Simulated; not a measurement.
The calculation used an electronic-structure code, DFT PBE, scalar-relativistic, plane waves, PAW. Cutoff 420 eV, Γ-centred meshes of about 0.25 Å⁻¹ or finer for metals and 0.3 Å⁻¹ for insulators (2π included), Gaussian smearing. No spin polarisation.

Temperature and zero-point effects are left out.

Two forms of NbS2F were relaxed alike.

1. Space group Cm (No. 8), monoclinic, a = 12.676 Å, b = 3.832 Å, c = 6.140 Å, β = 118.2°. Around Nb lie 1 F at 1.87 Å, 1 S at 2.15 Å and 2 S at 2.36 Å; S on its first site has 1 Nb at 2.15 Å; around S on its second site lie 2 Nb at 2.36 Å; around F lies 1 Nb at 1.87 Å.

2. Space group Amm2 (No. 38), orthorhombic, a = 4.161 Å, b = 9.495 Å, c = 10.184 Å. Around Nb on its first site lie 1 F at 1.88 Å, 2 F at 2.08 Å, 2 S at 2.32 Å and 1 S at 2.57 Å; Nb on its second site has 5 S at 2.23–2.46 Å; S on a site of symmetry mm2 is surrounded by 2 Nb at 2.36 Å; around S on a second site of symmetry mm2 lie 1 Nb at 2.23 Å and 1 Nb at 2.57 Å; F on its first site has 2 Nb at 2.08 Å; 2 more sites not described.

**Question.** Which is lower in energy, and by how much?

**Answer.** Cell 1 is lower, by 48 meV/atom. Cell 1 has space group Cm (No. 8), 32.9 Å³/atom and a gap of 1.83 eV on its mesh; cell 2 has space group Amm2 (No. 38), 25.1 Å³/atom and a gap of 0.08 eV. Counting F or S atoms around Nb (for each partner element, those within 1.25 times its shortest distance or 1.15 times the sum of covalent radii, where it is the nearest in units of that sum or under 1.3; a slash parts the counts of unlike sites), cell 1 has Nb 4 and cell 2 has Nb 5/6. Both come from trial cells of a structure search.

Weakly bound directions are ill-defined at this level, which has no dispersion term (Cm), and this can change margins and order among such cells. Kohn–Sham gaps at this level usually fall short of measured ones. Small gaps are read on the mesh alone, and bands can cross between its points. With atoms moved at random, cell 1 came back, yet its phonons dip to 13i cm⁻¹, so its stability is open. Other cells relaxed within their symmetry can be saddle points.

Wall times, where recorded: PBE cell relaxation (2 runs, 4 to 8 atoms), 62 s to 5.3 min each on one thread; PBE phonon run, 14 min on 3 threads. They ran on Arm Neoverse V1. Launch command of the longest: `dft run input.yaml --threads 3 --pin off --max-ram 7680MiB --backend cpu --events-out ev --progress --plain --runs-dir out`. This isn't a like-for-like benchmark. The hosts were shared, and the program was a development build.
